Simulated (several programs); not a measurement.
## What each method gives for InGaP₂ (ordering on zincblende)

An ordered 4-atom cell of InGaP₂ on the zincblende lattice (P-4m2), relaxed with r2SCAN in the unnamed code, was computed with several methods. The symmetry is P-4m2 (No. 115, tetragonal); a = 4.004 Å, c = 5.713 Å in the conventional setting, 22.90 Å³ an atom. Ga is surrounded by 4 P at 2.39 Å; P is surrounded by 2 Ga at 2.39 Å and 2 In at 2.53 Å; In is surrounded by 4 P at 2.53 Å. Simulation only: spin-unpolarised, and no claim that this is the phase found in nature.

```
Ga P In
1.0
     4.00433    0.00000    0.00000
     0.00000    4.00433    0.00000
     0.00000    0.00000    5.71260
Ga P In
1 2 1
Cartesian
  0.0000 0.0000 0.0000
  0.0000 2.0022 1.3062
  2.0022 0.0000 4.4064
  2.0022 2.0022 2.8563
```

Gaps and times are for a single point on this cell; volume and bulk modulus come from each method's own relaxation or energy curve at fixed shape, which is too stiff where a cell has free coordinates or axes. Times are rough, from shared hosts (Arm Neoverse V1; NVIDIA H100 80GB HBM3). A double dagger marks a value from a curve with shape and coordinates held. A star marks a curve whose lowest point is an end point. PM6 (MOPAC), PM7 (MOPAC), GFN2-xTB (tblite) treat a cluster of cells at its zone centre, which samples few k points: where these miss a band edge, the gap comes out too large for that reason alone. Gaps from k meshes are read at a limited set of points (mesh, symmetry points, PBE's band edges), so each method's own least gap may be somewhat smaller. xTB and the PM methods were fitted mostly to molecules, and can miss a solid's gap by electronvolts. Minimal bases can be far off for gaps. Times of the plane-wave ladder aren't listed, since it ran on unlike processors and cards. GLLB-SC's gap includes the derivative discontinuity. G0W0 is at finite bands, cutoff and mesh. d marks a direct gap, i an indirect one (no mark: not told apart), a dash a value that wasn't computed or didn't pass its checks.

```csv
method,kind,gap (eV),own volume (Å³/atom),bulk modulus (GPa),atoms computed,processor time
light PBE (260 eV and a coarse mesh),light plane-wave,0.92 d,–,–,4,1.5 s
PM7 (MOPAC),semi-empirical,6.46,–,–,cluster,–
GFN2-xTB (tblite),tight binding,1.32,25.06*‡,41*‡,cluster,–
PBE,semilocal,0.92 d,23.55,67‡,4,–
PBE/SZV (CP2K),small basis,1.30 d,–,–,4,–
PM6 (MOPAC),semi-empirical,7.15,–,–,cluster,–
PBE/single zeta (GPAW),small basis,1.02 d,–,–,4,–
G0W0@r2SCAN (180 eV screening cutoff),many-body,1.80,–,–,4,–
r2SCAN,semilocal,1.36 d,22.90,77‡,4,–
GLLB-SC (GPAW),model potential,1.77,–,–,4,–
PBE/DZVP (CP2K),small basis,0.88 d,–,–,4,–
G0W0@PBE0 (180 eV screening cutoff),many-body,2.15,–,–,4,–
G0W0@PBE (260 eV screening cutoff),many-body,1.50,–,–,4,–
PBE+SOC,semilocal,0.89 d,–,–,4,–
G0W0@HSE06 (180 eV screening cutoff),many-body,1.98,–,–,4,–
PBE0,hybrid,2.42 d,–,–,4,–
HSE06,hybrid,1.78 d,–,–,4,–
```

Against HSE06 (1.78 eV) and with closed or daggered gaps left aside, the nearest gap at the points sampled is that of GLLB-SC (GPAW) (-0.01 eV) and the farthest that of PM6 (MOPAC) (+5.37 eV). HSE06 is only a yardstick of convenience, and nearness to it can be luck.

Volumes against r2SCAN's: PBE +2.8 %.

Runs without a result: GFN1-xTB (tblite) (single point).

Only the rows marked +SOC include spin-orbit coupling.
